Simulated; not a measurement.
## MgSe: relaxed-ion elastic tensor

Computed with an electronic-structure code, DFT PBE, scalar-relativistic, plane waves, PAW. Settings: 420 eV plane-wave cutoff, Γ-centred 4×6×4 mesh, fixed occupations. No spin polarisation.

The cell, relaxed at this level:
```
CELL_PARAMETERS angstrom
6.87470 0.00000 0.00000
0.00000 4.40571 0.00000
0.00000 0.00000 7.42590
ATOMIC_POSITIONS crystal
Mg 0.84465 0.75000 0.39870
Mg 0.65535 0.25000 0.89870
Mg 0.34465 0.75000 0.10130
Mg 0.15535 0.25000 0.60130
Se 0.77171 0.25000 0.57041
Se 0.72829 0.75000 0.07041
Se 0.27171 0.25000 0.92959
Se 0.22829 0.75000 0.42959
```

The structure comes from a generated guess, relaxed at this level; another structure or a mixture of phases may lie lower.

Problem. Give the relaxed-ion elastic constants (GPa, Voigt order xx yy zz yz xz xy, on the Cartesian axes of the cell above).

Solution.
```
 9.6 13.5 13.1  0.0  0.0  0.0
13.5 65.2 36.1  0.0  0.0  0.0
13.1 36.1 52.9  0.0  0.0  0.0
 0.0  0.0  0.0 13.9  0.0  0.0
 0.0  0.0  0.0  0.0 17.5  0.0
 0.0  0.0  0.0  0.0  0.0 10.4
```

Problem. Is the crystal stable against homogeneous strain?

Solution. Yes: the least eigenvalue of the tensor is 5.6 GPa.

Problem. And the moduli of a polycrystal (Hill averages)?

Solution. B = 19 GPa, G = 10 GPa, E = 26 GPa, ν = 0.27.

The PBE elastic-constant run behind this (8 atoms in its input) took 8.4 min on 4 threads of Arm Neoverse V2, with a peak memory of 1 GiB. Command: `dft run input.yaml --threads 4 --pin off --max-ram 8192MiB --backend cpu --events-out ev --progress --plain --runs-dir out`. The host was shared with other jobs. The program was a development build.
